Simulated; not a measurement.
## Relaxing Cs3Pt

Method: DFT PBE, scalar-relativistic, plane waves, PAW. Cutoff 420 eV, Γ-centred k mesh, Gaussian smearing, no spin polarisation in the final step.

The start puts Cs3Pt on the Li3N structure type (P6/mmm, No. 191), with Pt in place of N, Cs in place of Li, at a guessed volume.

```xyz
4
Lattice="6.0009 0.0000 0.0000 -3.0004 5.1969 0.0000 0.0000 0.0000 6.3333" Properties=species:S:1:pos:R:3 pbc="T T T"
Cs    0.0000    0.0000    3.1667
Cs    0.0000    3.4646    0.0000
Cs    3.0004    1.7323    0.0000
Pt    0.0000    0.0000    0.0000
```

Cell and atoms relax at zero pressure; the relaxation can't lower the symmetry of the start.

The zero of energy is the elements' standard structures at the same level; no fitted shifts are applied.

Q: What does it relax into?

A: It keeps P6/mmm (No. 191). The result has the Li3N structure. Conventional cell: a = 6.370 Å, c = 6.972 Å. Around Cs on Wyckoff site b (1 atom of the primitive cell) lie 2 Pt at 3.49 Å; around Cs on Wyckoff site c (2 atoms of the primitive cell) lie 3 Cs at 3.68 Å and 3 Pt at 3.68 Å; Pt is coordinated by 8 Cs at 3.49–3.68 Å.

Space group P6/mmm (No. 191). a = 6.370 Å, b = 6.370 Å, c = 6.972 Å, α = 90.00°, β = 90.00°, γ = 120.00°
```csv
atom,site,symmetry,x,y,z
Cs,1b,6/mmm,0.0000,0.0000,0.5000
Cs,2c,-6m2,0.3333,0.6667,0.0000
Pt,1a,6/mmm,0.0000,0.0000,0.0000
```

Q: What are its volume, energy, density and gap?

A: The volume per atom is 61.24 Å³, the density is 4.03 g/cm³ and the energy over the elements is 0.06 eV/atom. The gap on the 12×12×8 mesh is 0 eV (a metal).

The final run used a 12×12×8 mesh on its 4-atom cell and 0.10 eV smearing. For metals, differences of a few meV/atom aren't resolved. Spin–orbit coupling is left out. Symmetry constrained the relaxation, so the result can be a saddle point.

Cost: 3 runs of about 1.7 core-minutes in all, on AMD EPYC 9B45 (Zen 5) (shared hosts).